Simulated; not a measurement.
## Structure relaxation of Mg2F

These are results of an electronic-structure code, DFT PBE, scalar-relativistic, plane waves, PAW, not measurements. Cutoff 420 eV, Γ-centred k mesh, Gaussian smearing, no spin polarisation in the final step.

Mg2F was placed on the sites of a reported Hg2Rh cell (P4/mmm, No. 123), with F in place of Rh, Mg in place of Hg, at a guessed volume.

```yaml
crystal:
  lattice:
    - [4.14995, 0.00000, 0.00000]
    - [0.00000, 4.14995, 0.00000]
    - [0.00000, 0.00000, 2.73381]
  atoms:
    - { symbol: Mg, position: [0.00000, 0.50000, 0.50000] }
    - { symbol: Mg, position: [0.50000, 0.00000, 0.50000] }
    - { symbol: F, position: [0.00000, 0.00000, 0.00000] }
```

Steps on the 4×4×6 mesh (3 atoms). 8 of 9 steps are shown, and the free energy counts from the last. Trial steps that were taken back and renewals of the plane-wave basis can be among the rows.

```csv
step,ΔF (meV/atom),V (Å³/atom),P (GPa)
1,140.3,15.69,10.88
2,60.3,17.15,4.65
3,29.4,18.19,1.10
4,27.6,18.28,0.63
5,23.9,18.49,0.11
6,5.4,18.49,1.54
7,1.7,18.98,0.53
9,0.0,19.25,0.08
```

A final relaxation ran on a 12×12×14 mesh. The relaxed crystal, P4/mmm (No. 123):

Space group P4/mmm (No. 123). a = 4.287 Å, b = 4.287 Å, c = 3.125 Å, α = 90.00°, β = 90.00°, γ = 90.00°
```json
{"atom": "Mg", "site": "2e", "symmetry": "mmm.", "x": "0.0000", "y": "0.5000", "z": "0.5000"}
{"atom": "F", "site": "1a", "symmetry": "4/mmm", "x": "0.0000", "y": "0.0000", "z": "0.0000"}
```

```yaml
Volume_per_atom: 19.15 Å³
Density: 1.95 g/cm³
Energy_over_the_elements: -0.90 eV/atom
Gap_on_the_12×12×14_mesh: 0 eV (a metal)
```

Energies over the elements count from the elements' standard structures at the same level (F₂ as a molecule), with no empirical corrections.

The final run used a 12×12×14 mesh on its 3-atom cell and 0.10 eV smearing. The k mesh leaves about 4 meV/atom of noise in metals.

A structure relaxed within its symmetry needn't be a true minimum.

Cost: 3 runs of about 0.47 core-minutes in all, on Intel Xeon 6975P-C (Granite Rapids) (shared hosts).